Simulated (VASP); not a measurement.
**VASP 6.6.1 run: BP**

INCAR

```
LREAL = .FALSE.
ISMEAR = -1
SIGMA = 0.02
ISIF = 2
NSW = 0
NELM = 53
EDIFF = 1E-7
LCHARG = .FALSE.
IBRION = -1
LASPH = .TRUE.
NBANDS = 11
LWAVE = .FALSE.
ENCUT = 520
ICHARG = 1
PREC = Accurate
GGA = PS
```

KPOINTS

```
KPOINTS created by Atomic Simulation Environment
0
Gamma
8 8 8
0 0 0
```

POSCAR

```
B  P
 1.0000000000000000
    -0.0390000000000000    2.1120999999999999    2.1572000000000000
     2.1200000000000001   -0.0404000000000000    2.1585000000000001
     2.0979999999999999    2.0914000000000001   -0.0184000000000000
 B   P
   1   1
Cartesian
  0.2102740000000000  2.2203929600000003  2.2794067500000001
  2.0633973000000001  1.9365566900000000  2.0668766600000001
```

The recommended PBE PAW datasets give the neutral cell 8 valence electrons.

Command

```
mpirun -np 1 vasp_std
```

**Question.** Predict the outcome of this run.

**Answer.** It converged. Results: gap between bands v and c on the k mesh -4.07 eV (bands overlap: a metal); least direct gap on the k mesh 0.50 eV; pressure 15.8 GPa; largest force 0.90 eV/Å. Band v is the last that the valence electrons fill when counted band by band, and c is the next.

OSZICAR

```
N       E                     dE             d eps       ncg     rms          rms(c)
DAV:   1     0.781805114902E+01    0.78181E+01   -0.36888E+03  5720   0.632E+02
DAV:   2    -0.116596981664E+02   -0.19478E+02   -0.18786E+02  7370   0.108E+02
DAV:   3    -0.121938528161E+02   -0.53415E+00   -0.53101E+00  7172   0.149E+01
DAV:   4    -0.121955937080E+02   -0.17409E-02   -0.17401E-02  6459   0.924E-01
DAV:   5    -0.121955986496E+02   -0.49417E-05   -0.49409E-05  7067   0.505E-02    0.745E+00
DAV:   6    -0.117464962956E+02    0.44910E+00   -0.10968E+00  6288   0.438E+00    0.387E+00
DAV:   7    -0.116909855552E+02    0.55511E-01   -0.17128E-01  7070   0.217E+00    0.140E+00
DAV:   8    -0.116868943574E+02    0.40912E-02   -0.15026E-02  6474   0.723E-01    0.279E-01
DAV:   9    -0.116868225396E+02    0.71818E-04   -0.62560E-04  6611   0.159E-01    0.566E-02
DAV:  10    -0.116867968396E+02    0.25700E-04   -0.12647E-04  6069   0.587E-02    0.185E-02
DAV:  11    -0.116867968182E+02    0.21462E-07   -0.67263E-06  6619   0.180E-02    0.578E-03
DAV:  12    -0.116867967166E+02    0.10158E-06   -0.76670E-07  6471   0.437E-03    0.227E-03
DAV:  13    -0.116867966883E+02    0.28306E-07   -0.62980E-08  3145   0.167E-03
   1 F= -.11686797E+02 E0= -.11686356E+02  d E =-.880721E-03
```

Standard output (part)

```
POSCAR found type information on POSCAR B P
 POSCAR found :  2 types and       2 ions
 LDA part: xc-table for (Slater+PW92), standard interpolation
 POSCAR, INCAR and KPOINTS ok, starting setup
 WAVECAR not read
 WARNING: CHGCAR is incomplete
 entering main loop
```

One setting is odd (density file missing or never updated), but here it hardly changes the result.

On sound settings PBEsol gives a gap of -4.07 eV on its mesh and a pressure of 15.8 GPa for the intended cell. This run's energy (σ→0) differs from it by 0 meV an atom.

Cost: the VASP run behind this (2 atoms in its input) took 34 s of wall time on one MPI rank of Intel Xeon Platinum 8488C. The host was shared, so the time is rough.
